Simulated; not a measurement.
The system is CuO.

```
Cu O
1.0
     3.28802    0.00000    0.00000
    -1.64401    2.84751    0.00000
     0.00000    0.00000    5.38502
Cu O
2 2
Cartesian
  1.6440 0.9492 0.0000
  0.0000 1.8983 2.6925
  1.6440 0.9492 3.3667
  0.0000 1.8983 0.6742
```

Measurements of this composition are mostly on another form, of space group No. 15.

Base run:

| Item | Value |
| --- | --- |
| Program | unnamed code |
| Functional | PBE |
| Potentials or basis | built-in PAW |
| Cutoff | 420 eV (not typed: the program's choice for these potentials) |
| k mesh | 9 × 9 × 5 |
| Occupations | fermi-dirac, width 0.05 eV |
| Spin | no spin polarisation |
| Hubbard terms | Cu d U = 6 eV |

Its results: band gap on the k mesh none (metal or under the smearing width); pressure -5.6 GPa; largest force 0.068 eV/Å.

Problem. The run is repeated on the same cell with these changes: hubbard terms from Cu d U = 6 eV to Cu d U = 4 eV. What comes out?

Solution. Band gap on the k mesh none (metal or under the smearing width); pressure -7.1 GPa; largest force 0.069 eV/Å.

Caveats: the run has no spin polarisation; U without spin polarisation on a metal has little footing.

Cost: of two timed runs behind this (PBE+U band structure; inputs of 4 atoms), the shorter needed 11 s of wall time and the longer 14 s, on 2 threads of Arm Neoverse V1. Launch command: `dft run input.yaml --threads 2 --pin off --max-ram 5632MiB --backend cpu --events-out ev --progress --plain --runs-dir out`. The hosts were shared, and the program was a development build.
